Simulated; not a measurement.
## NaFeO2-type TlBiTe2

The computed numbers are results of PBE with spin–orbit coupling (two-component spinors) in a plane-wave PAW code at 420 eV, Γ-centred 10×10×10 mesh, 0.05 eV Gaussian smearing; PAW files: the program's generated set soft_2.

```
CELL_PARAMETERS angstrom
2.29595 1.32557 7.87340
-2.29595 1.32557 7.87340
0.00000 -2.65114 7.87340
ATOMIC_POSITIONS crystal
Tl 0.50000 0.50000 0.50000
Bi 0.00000 0.00000 0.00000
Te 0.25710 0.25710 0.25710
Te 0.74290 0.74290 0.74290
```

The start was a prototype's sites filled with these elements; the Crystallography Open Database holds the compound in this structure.

The run above is the reference. The same cell was run again with other input settings; several of them aren't fit for production, so the rows show the settings' effect and aren't properties of the material.

```tsv
keys changed	outcome	ΔE (meV/atom)	P (GPa)	gap on the mesh (eV)	cell moment (μB)	largest force component (eV/Å)	SCF iterations	rough core-seconds	new warnings
none (reference)	converged	0.0	0.0	0 (bands touch)	0.00 (no moment typed)	0.002	–	–	–
scf.occupations.method: "gaussian" → "cold"; scf.occupations.width: 0.05 → 0.001	converged	0.0	0.0	0 (bands touch)	0.00 (no moment typed)	0.005	14	400	–
hamiltonian.xc: "pbe" → "lda"	converged	–	-3.4	metal	0.00 (no moment typed)	0.030	9	160	–
kpoints.mp_grid.grid: [10, 10, 10] → [3, 3, 3]; accuracy: "medium"	converged	5.4	-0.3	0.29	0.00 (no moment typed)	0.073	9	17	–
scf.occupations.width: 0.05 → null; scf.occupations.method: "gaussian" → "tetrahedron_uncorrected"; scf.algorithm: "density_mixing"; scf.mixing.algorithm: "broyden"; scf.mixing.beta: 0.7	converged	0.0	0.0	0 (bands touch)	0.00 (no moment typed)	0.005	10	180	band table not solved further
```

ΔE is the energy with the smearing extrapolated to zero. It is left out where the change alters the Hamiltonian or the spin treatment. The varied runs start from atomic densities (corrected by the program's trained start where that serves), with the default search for lower states unless a row changes it.

What happens with these changes: scf.occupations.width: 0.05 → null; scf.occupations.method: "gaussian" → "tetrahedron_uncorrected"?

outcome converged, ΔE (meV/atom) 0.0, P (GPa) 0.0, gap on the mesh (eV) 0 (bands touch), cell moment (μB) 0.00 (no moment typed), largest force component (eV/Å) 0.005, SCF iterations 10, rough core-seconds 190, new warnings band table not solved further.

1 further run (cut off, refused for memory, with changed atoms or starts, or in doubt) is left out.

Of the reference: At this volume the filled and empty bands only touch, so this is a zero-gap semimetal rather than a metal, and a semilocal functional can cause such a touching. The relaxed cell is 5 % larger in volume than the cell of this structure in the Crystallography Open Database (34.19 Å³/atom, 1961).

Hardware for the timed runs behind this: 4 threads of Arm Neoverse V2. The hosts were shared, and the program was a development build.
